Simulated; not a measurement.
## Photoemission of C(111) with F on 25 % of the top atoms and H on the rest

Wanted: the XPS lines and the band structure of C(111) with F on 25 % of the top atoms and H on the rest.

Method: DFT, PBE, plane-wave PAW, default files, scalar-relativistic.

This is a report of a sequence of runs, with most program output left out.

## Step 1: Set-up

The cell holds 32 atoms: 1 F, 7 H and 24 C. Its edges and angles: a = 5.044 Å, b = 5.044 Å, c = 21.024 Å, α = 90.0°, β = 90.0°, γ = 60.0°. It derives from C. How the cell was made: terminated face; group: F; share of top atoms: 0.25; rest: H; oxygen in back bonds: 0; lower face: H. Regions: ad, 4 atoms (1 F and 3 H); L1, 4 atoms (4 C); L2, 4 atoms (4 C); L3, 4 atoms (4 C); mid, 4 atoms (4 C); rest, 12 atoms (8 C and 4 H). Vacuum lies along c.

## Step 2: Bands by layer

This is the main run. States are solved along the surface zone's path and weighed by where they lie along the normal, since photoemission sees the top layers. The cell holds 4 small cells, so the bands are unfolded.

input.yaml reads:

```yaml
crystal:
  lattice:
    - [5.044499777, 0.0, 0.0]
    - [2.5222498885, 4.3686649563, 0.0]
    - [0.0, 0.0, 21.0236689229]
  atoms:
    - { symbol: F, position: [0.0, 0.0, 0.6725547364] }
    - { symbol: H, position: [0.4996798951, 0.0006402098, 0.6581028736] }
    - { symbol: H, position: [0.0006402098, 0.4996798951, 0.6581028736] }
    - { symbol: H, position: [0.4996798951, 0.4996798951, 0.6581028736] }
    - { symbol: C, position: [0.0, 0.0, 0.6046737971] }
    - { symbol: C, position: [0.4995483413, 0.0009033174, 0.6057007744] }
    - { symbol: C, position: [0.0009033174, 0.4995483413, 0.6057007744] }
    - { symbol: C, position: [0.4995483413, 0.4995483413, 0.6057007744] }
[... 20 atom lines left out ...]
    - { symbol: H, position: [0.0, 0.0, 0.332958059] }
    - { symbol: H, position: [0.5, 0.0, 0.332958059] }
    - { symbol: H, position: [0.0, 0.5, 0.332958059] }
    - { symbol: H, position: [0.5, 0.5, 0.332958059] }
kpoints:
  mp_grid: { grid: [6, 6, 1] }
scf:
  occupations: { method: fermi_dirac, width: 0.02 }
  n_extra_bands: 23
hamiltonian:
  xc: pbe
  pseudopotentials: { kind: paw }
output:
  forces: true
  write_potential: true
  volumetric_format: []
  efg: { contact_densities: true }
  dos:
    projected:
      site_lists:
        adsorbate: [0, 1, 2, 3]
        layer_1: [4, 5, 6, 7]
        layer_2: [8, 9, 10, 11]
        layer_3: [12, 13, 14, 15]
        middle: [16, 17, 18, 19]
        other_layers: [20, 21, 22, 23, 24, 25, 26, 27, 28, 29, 30, 31]
    de: 0.05
    e_range: [-30, 12]
    method: { smearing: { sigma: 0.12, scheme: gaussian } }
  eigenstates:
    kpoints:
      - [0.33333333, -0.33333333, 0.0]
      - [0.25, -0.375, 0.0]
      - [0.16666667, -0.41666667, 0.0]
      - [0.08333333, -0.45833333, 0.0]
      - [0.0, 0.5, 0.0]
      - [-0.08333333, 0.45833333, 0.0]
      # [... 29 more points ...]
      - [0.25, 0.5, 0.0]
      - [0.29166667, -0.41666667, 0.0]
    e_range: [-8.0, 6.0]
    unfold:
      supercell_matrix: [[2, 0, 0], [0, 2, 0], [0, 0, 1]]
      layers:
        axis: 3
        edges: [0.142696, 0.439015, 0.439115, 0.561362, 0.561462, 0.862814]
efield:
  axis: 3
  dipole_correction: true
```

The run is started by

```sh
$ dft run input.yaml --threads 4 --pin off --max-ram 8192MiB --backend cpu --events-out ev --progress --plain --runs-dir out
```

Elapsed: 55 s, on 4 threads of Intel Xeon at 2.80GHz (Skylake/Cascade Lake), shared host; peak memory 1.7 GiB.

This step gave:

```yaml
free_energy: -6940.6338 eV
fermi_energy: 2.579 eV
symmetry_operations: 6
gap_on_the_k_mesh: 2.894 eV
zero_of_energy: valence-band maximum
share_of_occupied_states_in_no_projected_shell: 0.0039 of the occupied states in the window
ionisation_potential_upper_face: 5.029 eV
upper_vacuum_level_less_the_lowest_empty_level_kohn_sham_affinity: 2.135 eV
ionisation_potential_lower_face: 3.693 eV
```

A(k,E), total over k along the path and E. Zero: valence-band maximum.

Ten even steps from '0' (0.01 eV⁻¹) to '9' (3.69 eV⁻¹), each cell a mean:
```
223211446568995234444333211232
000121232432223433423333432100
000012234234443235332233210000
000001213432222442232211000000
000000121244444311310000000000
000000013112221122000000000000
000000000232223310000000000000
000000000001210000000000000000
000000000000000000000000000000
000000000000000000000000000000
000000000000000000000000000000
000000000003541000000000000000
000000000144335310000000000000
000000012446775332000000000000
000000223576667744410000000000
000012124545456443354210000000
000220144341012542323555421000
112111444420001244233222343211
333335554410001344543333323433
653234445333333344445433332246
333344233101111022222455443333
221332331000000003221221235532
```
Columns: k along the path (Å⁻¹) from 0 to 3.93; rows upwards: E (eV) from -6.25 to 7.15.

A(k,E), top over k along the path and E. Zero: valence-band maximum.

Values in eV⁻¹, 12 rows by 16 columns, each cell a mean:
```
0.14 0.15 0.22 0.33 0.41 0.52 0.71 0.58 0.35 0.39 0.59 0.42 0.37 0.22 0.17 0.15
0.16 0.13 0.18 0.46 0.53 0.37 0.39 0.39 0.43 0.61 0.30 0.23 0.27 0.15 0.10 0.15
0.01 0.03 0.02 0.03 0.26 0.53 0.53 0.54 0.46 0.15 0.12 0.10 0.08 0.06 0.05 0.01
0.00 0.00 0.01 0.01 0.02 0.06 0.12 0.09 0.04 0.02 0.01 0.01 0.02 0.01 0.01 0.00
0.00 0.00 0.00 0.01 0.01 0.02 0.03 0.02 0.02 0.01 0.01 0.01 0.01 0.00 0.00 0.00
0.00 0.00 0.00 0.01 0.01 0.02 0.05 0.04 0.02 0.01 0.01 0.01 0.01 0.01 0.00 0.00
0.01 0.01 0.01 0.01 0.03 0.20 0.42 0.36 0.11 0.02 0.01 0.01 0.01 0.01 0.01 0.01
0.02 0.02 0.04 0.13 0.28 0.69 0.95 0.89 0.51 0.24 0.06 0.04 0.04 0.03 0.02 0.02
0.05 0.08 0.20 0.19 0.51 0.65 0.42 0.50 0.63 0.48 0.42 0.34 0.26 0.14 0.08 0.06
0.28 0.34 0.30 0.56 0.62 0.33 0.12 0.17 0.48 0.49 0.48 0.43 0.43 0.43 0.34 0.27
0.56 0.48 0.56 0.63 0.67 0.44 0.37 0.38 0.55 0.65 0.61 0.57 0.59 0.54 0.47 0.56
0.41 0.32 0.44 0.44 0.31 0.13 0.13 0.14 0.17 0.36 0.30 0.45 0.48 0.53 0.53 0.43
```
Columns: k along the path (Å⁻¹) from 0 to 3.93; rows upwards: E (eV) from -6.25 to 7.15.

A(k,E), middle over k along the path and E. Zero: valence-band maximum.

Ten even steps from '0' (0.00 eV⁻¹) to '9' (1.23 eV⁻¹), each cell a mean:
```
112101234568995211112211221221
000000001112222221112333432000
000000011111111112221245310000
000000000000000001112221000000
000000000000000000010000000000
000000000000000000000000000000
000000000000000000000000000000
000000000000000000000000000000
000000000000000000000000000000
000000000000000000000000000000
000000000000000000000000000000
000000000014751000000000000000
000000000155246410000000000000
000000013543334442000000000000
000001333556975546510000000000
000023124449698421475211000000
000320143372014651113666521000
012101433520002346111122353210
233225544500000335741111123332
753234335322222233455432112247
432243233100000031213555322244
111221232000000003121122334421
```
Columns: k along the path (Å⁻¹) from 0 to 3.93; rows upwards: E (eV) from -6.25 to 7.15.

A(k,E), bottom over k along the path and E. Zero: valence-band maximum.

Ten even steps from '_' (0.00 eV⁻¹) to '@' (1.25 eV⁻¹), each cell a mean:
```
++++++==....----======**##**==::::----====++====--....==++++
______--++....::..::::......::--::::::::==**++======--..____
________==++....::..::::::::::..::--::--++------::__________
__________==**__..::..........::::..::**--....______________
____________--**..__..::::::....__--##::____________________
______________--##--..________..****..______________________
________________..**##**==++####--__________________________
____________________..--++==::______________________________
____________________________________________________________
____________________________________________________________
____________________________________________________________
______________________--++==..______________________________
__________________..==++--==++--____________________________
______________..::==++##@@@@**----..________________________
____________::::--++%%**++++%%%%====--..____________________
________..::..::==**==--::--====++----==--..________________
______....__..====----______..====--==::--======--..________
____....__..==--==--..________..----::--==--::::----::..____
::::------++**++==--__________::======----======--::------::
%%**--::--========----------------==----============----++%%
====----++==::--::______________..::::....::------++==--====
..::..====::==::__________________::::::..::::..::--**++::..
```
Columns: k along the path (Å⁻¹) from 0 to 3.93; rows upwards: E (eV) from -6.25 to 7.15.

Peaks of A(k,E) at the labelled points: for each region the eleven nearest the zero at most, each over 6 % of that point's highest, less those above the energy where the solved bands run out; weight and spread sum the levels within three half widths or 0.3 eV, so near peaks share levels. Peaks of the spectral function, the first 40 of 103 rows:

| point | weight on | E (eV) | A (1/eV) | weight near the peak | rms spread of levels (eV) |
| --- | --- | --- | --- | --- | --- |
| K | total | -6.07 | 0.865 | 0.666 | 0.19 |
| K | total | -5.69 | 1.225 | 0.954 | 0.252 |
| K | total | -5.43 | 1.298 | 1.708 | 0.286 |
| K | total | -4.93 | 3.737 | 2.083 | 0.091 |
| K | total | -4.37 | 2.006 | 1.083 | 0.166 |
| K | total | -3.29 | 0.485 | 0.248 | 0.1 |
| K | total | 5.55 | 0.541 | 0.26 | 0.125 |
| K | total | 5.99 | 0.296 | 0.331 | 0.207 |
| K | top | -6.07 | 0.493 | 0.41 | 0.191 |
| K | top | -5.69 | 0.619 | 0.53 | 0.247 |
| K | top | -4.87 | 0.592 | 0.387 | 0.242 |
| K | top | -4.35 | 1.027 | 0.558 | 0.101 |
| K | top | -3.31 | 0.359 | 0.211 | 0.11 |
| K | top | -2.01 | 0.078 | 0.039 | 0.141 |
| K | top | 5.55 | 0.358 | 0.179 | 0.132 |
| K | top | 5.99 | 0.206 | 0.238 | 0.214 |
| K | middle | -6.05 | 0.174 | 0.086 | 0.178 |
| K | middle | -5.41 | 0.489 | 0.445 | 0.218 |
| K | middle | -4.89 | 1.406 | 0.788 | 0.098 |
| K | middle | -4.43 | 0.638 | 0.511 | 0.261 |
| K | middle | -3.29 | 0.094 | 0.035 | 0.074 |
| K | middle | 5.55 | 0.149 | 0.07 | 0.088 |
| K | bottom | -5.69 | 0.367 | 0.199 | 0.215 |
| K | bottom | -4.97 | 1.859 | 1.033 | 0.081 |
| K | bottom | -4.35 | 0.397 | 0.143 | 0.076 |
| Γ | total | -4.87 | 2.107 | 1.047 | 0.065 |
| Γ | total | -3.99 | 0.324 | 0.095 | 0 |
| Γ | total | -1.97 | 4.498 | 1.983 | 0 |
| Γ | total | -1.45 | 2.871 | 2.921 | 0.195 |
| Γ | total | -1.05 | 4.626 | 2.921 | 0.195 |
| Γ | total | -0.01 | 4.365 | 1.989 | 0 |
| Γ | total | 2.89 | 2.206 | 0.997 | 0 |
| Γ | total | 4.03 | 1.961 | 1.696 | 0.218 |
| Γ | total | 4.45 | 2.246 | 1.696 | 0.218 |
| Γ | total | 5.23 | 1.212 | 1.314 | 0.187 |
| Γ | total | 5.63 | 2.391 | 1.391 | 0.189 |
| Γ | top | -5.57 | 0.211 | 0.094 | 0.094 |
| Γ | top | -4.85 | 0.854 | 0.467 | 0.097 |
| Γ | top | -3.99 | 0.25 | 0.095 | 0 |
| Γ | top | -2.77 | 0.195 | 0.066 | 0.087 |

The DOS has structure finer than the step of the table below, so its rows give means over 2 eV, whole bins alone (the curve runs from -27.0 to 7.98 eV). Peaks (eV: height): total -5.1: 12.3, -4.8: 15.8, -4.5: 15.4, 7.2: 13.8; C 2p -5.6: 9.85, -4.8: 12.4, -4.5: 11.2, -2.8: 10.3; C 2s -15.5: 5.04, -14.6: 6.23, -13.5: 3.71, -10.9: 3.53; F 2p -8.2: 1.21, -5.1: 1.44, -4.5: 1.71, -3.5: 1.34; H 1s -4.8: 1.47, -4.3: 1.81, 5.8: 1.45, 7.7: 1.10.

The DOS by E, zero at the valence-band maximum; means over each step; values in states/eV/cell:

| E (eV) | total | C 2p | C 2s | F 2p | H 1s | F 2s |
| --- | --- | --- | --- | --- | --- | --- |
| -26 | 0.931 | 0.0963 | 0.0708 | 0.0157 | 0.00295 | 0.744 |
| -24 | 0.0690 | 0.00715 | 0.00523 | 0.00116 | 2.1e-4 | 0.0551 |
| -22 | 0 | 0 | 0 | 0 | 0 | 0 |
| -20 | 0.903 | 0.219 | 0.656 | 4.8e-4 | 0.0175 | 0.00413 |
| -18 | 2.33 | 0.800 | 1.43 | 0.00322 | 0.0593 | 0.0140 |
| -16 | 3.64 | 1.33 | 2.15 | 0.0106 | 0.103 | 0.0205 |
| -14 | 4.04 | 1.61 | 2.25 | 0.0219 | 0.129 | 0.0168 |
| -12 | 3.85 | 2.21 | 1.37 | 0.0473 | 0.176 | 0.0173 |
| -10 | 5.13 | 3.21 | 1.52 | 0.120 | 0.232 | 0.0215 |
| -8 | 7.16 | 5.20 | 0.892 | 0.504 | 0.486 | 0.0339 |
| -6 | 8.97 | 7.08 | 0.587 | 0.729 | 0.532 | 0.00294 |
| -4 | 11.2 | 8.84 | 0.409 | 1.10 | 0.832 | 0.00147 |
| -2 | 6.05 | 5.39 | 0.117 | 0.168 | 0.353 | 3.3e-4 |
| 0 | 0.698 | 0.674 | 0.0113 | 0.00460 | 0.00452 | 1.4e-5 |
| 2 | 0.0708 | 0.00874 | 0.00250 | 8.2e-5 | 0.0146 | 7.8e-6 |
| 4 | 2.27 | 0.380 | 0.191 | 0.0258 | 0.446 | 0.0117 |
| 6 | 8.48 | 2.80 | 1.30 | 0.106 | 0.818 | 0.0293 |

Sums over each group's atoms; a table of it gives point samples, which can step over narrow peaks. The DOS of the group by E, zero at the valence-band maximum; 7 of 14 lines; values in states/eV:

| E (eV) | other layers: C 2p | layer 1: C 2p | layer 2: C 2p | middle: C 2p | layer 3: C 2p | adsorbate: F 2p | other layers: C 2s |
| --- | --- | --- | --- | --- | --- | --- | --- |
| -22 | 0 | 0 | 0 | 0 | 0 | 0 | 0 |
| -20 | 0.0854 | 0.0492 | 0.0446 | 0.0477 | 0.0479 | 6.5e-4 | 0.230 |
| -18 | 0.0764 | 0.0416 | 0.0387 | 0.0740 | 0.0730 | 0.00122 | 0.203 |
| -16 | 0.553 | 0.244 | 0.327 | 0.376 | 0.387 | 0.0118 | 0.855 |
| -14 | 0.196 | 0.0809 | 0.114 | 0.126 | 0.145 | 0.00822 | 0.320 |
| -12 | 0.470 | 0.273 | 0.296 | 0.152 | 0.149 | 0.0185 | 0.327 |
| -10 | 1.84 | 0.913 | 0.844 | 0.876 | 0.832 | 0.171 | 1.08 |
| -8 | 2.28 | 1.36 | 0.774 | 1.05 | 1.07 | 0.740 | 0.415 |
| -6 | 3.08 | 1.37 | 1.28 | 1.36 | 1.35 | 0.367 | 0.224 |
| -4 | 3.29 | 1.69 | 1.50 | 1.66 | 1.54 | 1.34 | 0.100 |
| -2 | 1.87 | 0.831 | 1.13 | 0.955 | 0.969 | 0.130 | 0.0439 |
| 0 | 0.175 | 0.0785 | 0.0431 | 0.104 | 0.112 | 0.00200 | 0 |
| 2 | 0 | 0 | 0 | 0 | 0 | 0 | 0 |
| 4 | 0.241 | 0.0735 | 0.00498 | 0.0359 | 0.0149 | 0.0115 | 0.139 |
| 6 | 0.696 | 0.518 | 0.257 | 0.427 | 0.378 | 0.0792 | 0.515 |

Simulated valence spectra by photon energy, shown to 13 eV, since a deeper line would dwarf them at some energies; the 100 % can be that line's tail at the edge; this run's widths, added to any smearing of the DOS itself: Gaussian 0.2 eV, Lorentzian 0.1 eV. Table of intensity by binding energy, zero at the valence-band maximum; values in % of the maximum within 13 eV:

| binding energy (eV) | 21.2 eV | 40.8 eV | 60 eV | 1486.7 eV | 5950 eV |
| --- | --- | --- | --- | --- | --- |
| -1.0 | 0.404 | 0.360 | 0.329 | 0.210 | 0.155 |
| -0.5 | 0.651 | 0.557 | 0.496 | 0.274 | 0.190 |
| 0.0 | 4.30 | 3.29 | 2.71 | 0.828 | 0.373 |
| 0.5 | 6.31 | 4.89 | 4.07 | 1.70 | 1.05 |
| 1.0 | 14.8 | 11.5 | 9.56 | 3.35 | 1.79 |
| 1.5 | 38.9 | 30.4 | 25.4 | 9.88 | 5.76 |
| 2.0 | 45.6 | 36.4 | 30.8 | 11.3 | 6.12 |
| 2.5 | 60.7 | 50.5 | 44.0 | 18.5 | 10.7 |
| 3.0 | 62.7 | 54.6 | 49.2 | 18.8 | 9.16 |
| 3.5 | 69.3 | 70.1 | 69.6 | 33.8 | 18.3 |
| 4.0 | 84.0 | 84.7 | 84.1 | 39.1 | 20.1 |
| 4.5 | 97.9 | 97.7 | 97.8 | 54.5 | 32.9 |
| 5.0 | 83.5 | 80.5 | 78.5 | 46.5 | 30.3 |
| 5.5 | 67.6 | 65.6 | 63.7 | 36.9 | 23.9 |
| 6.0 | 69.8 | 61.5 | 56.5 | 41.1 | 31.6 |
| 6.5 | 59.6 | 60.8 | 61.4 | 40.8 | 27.8 |
| 7.0 | 47.0 | 42.6 | 39.7 | 35.3 | 29.2 |
| 7.5 | 60.7 | 55.1 | 51.2 | 48.8 | 41.6 |
| 8.0 | 59.8 | 60.2 | 60.2 | 65.9 | 57.8 |
| 8.5 | 43.1 | 46.1 | 47.2 | 55.1 | 49.7 |
| 9.0 | 26.9 | 26.3 | 25.9 | 49.4 | 48.0 |
| 9.5 | 7.18 | 7.09 | 6.96 | 13.1 | 12.8 |
| 10.0 | 39.4 | 38.0 | 37.5 | 86.6 | 86.3 |
| 10.5 | 27.9 | 26.6 | 26.0 | 58.3 | 58.3 |
| 11.0 | 38.7 | 38.3 | 37.4 | 89.3 | 89.5 |
| 11.5 | - | 32.7 | 32.1 | 81.4 | 82.1 |
| 12.0 | - | 14.2 | 13.7 | 32.9 | 33.0 |
| 12.5 | - | 12.0 | 12.4 | 39.3 | 40.0 |

Maxima picked by a test of local sharpness, so broad peaks and shoulders can be missing; peaks within 0.45 eV of a curve's cut are left out. Valence peaks, by row, the first 40 of 69 rows:

| photon energy (eV) | binding energy (eV) | height (% of the maximum within 13 eV) | main shell | its share (%) |
| --- | --- | --- | --- | --- |
| 21.2 | 10.1 | 41.84 | C 2p | 82.45 |
| 21.2 | 9.096 | 32.22 | C 2p | 83.65 |
| 21.2 | 8.246 | 65.77 | C 2p | 79.81 |
| 21.2 | 7.546 | 61.78 | C 2p | 85.83 |
| 21.2 | 7.196 | 54.38 | C 2p | 87.79 |
| 21.2 | 5.646 | 77.36 | C 2p | 86.8 |
| 21.2 | 4.796 | 94.01 | C 2p | 82.66 |
| 21.2 | 4.396 | 100 | C 2p | 78.55 |
| 21.2 | 3.396 | 73.77 | C 2p | 87.45 |
| 21.2 | 2.796 | 69.95 | C 2p | 91.78 |
| 21.2 | 2.046 | 46.09 | C 2p | 92.33 |
| 21.2 | 1.496 | 39.5 | C 2p | 90.09 |
| 21.2 | 0.8462 | 18.28 | C 2p | 97.16 |
| 40.8 | 14.6 | 35.5 | C 2p | 48.32 |
| 40.8 | 11.6 | 34.72 | C 2p | 66.66 |
| 40.8 | 10.9 | 44.17 | C 2p | 68.56 |
| 40.8 | 10.1 | 40.74 | C 2p | 64.07 |
| 40.8 | 9.096 | 31.28 | C 2p | 65.64 |
| 40.8 | 8.246 | 71.02 | C 2p | 57.23 |
| 40.8 | 7.546 | 56.36 | C 2p | 72.43 |
| 40.8 | 7.196 | 48.97 | C 2p | 73.99 |
| 40.8 | 6.346 | 65.7 | C 2p | 61.55 |
| 40.8 | 5.646 | 71.43 | C 2p | 71.19 |
| 40.8 | 4.396 | 100 | C 2p | 58.85 |
| 40.8 | 3.446 | 72.96 | C 2p | 65.34 |
| 40.8 | 2.796 | 60.12 | C 2p | 80.91 |
| 40.8 | 2.046 | 36.93 | C 2p | 87.23 |
| 60 | 25.15 | 50.61 | F 2s | 81.24 |
| 60 | 14.6 | 38.87 | C 2s | 60.61 |
| 60 | 11.6 | 34 | C 2p | 54.11 |
| 60 | 10.9 | 42.84 | C 2p | 56.21 |
| 60 | 10.1 | 40.51 | C 2p | 51.23 |
| 60 | 8.246 | 73.25 | C 2p | 44.12 |
| 60 | 7.546 | 52.56 | C 2p | 61.75 |
| 60 | 7.196 | 45.46 | C 2p | 63.37 |
| 60 | 6.396 | 65.85 | C 2p | 47.76 |
| 60 | 5.596 | 67.51 | C 2p | 58.08 |
| 60 | 4.396 | 100 | F 2p | 47.41 |
| 60 | 3.446 | 71.91 | C 2p | 52.72 |
| 60 | 2.796 | 53.59 | C 2p | 72.17 |

[end of part 1 of 2]

[Logs are printed without paths, hosts, clocks, repeated set-up lines and the standing remarks that a program may print on its own settings, such as how far it seeks lower states.]

[Hosts, paths, dates, database ids (printed as entryN), source tags and the programs' standing remarks are cut or masked in the printed files.]

[Maps of the electrostatic potential energy from the program leave out the sawtooth potential of an applied field or a dipole correction, so their vacuum need not be flat; work functions include it.]
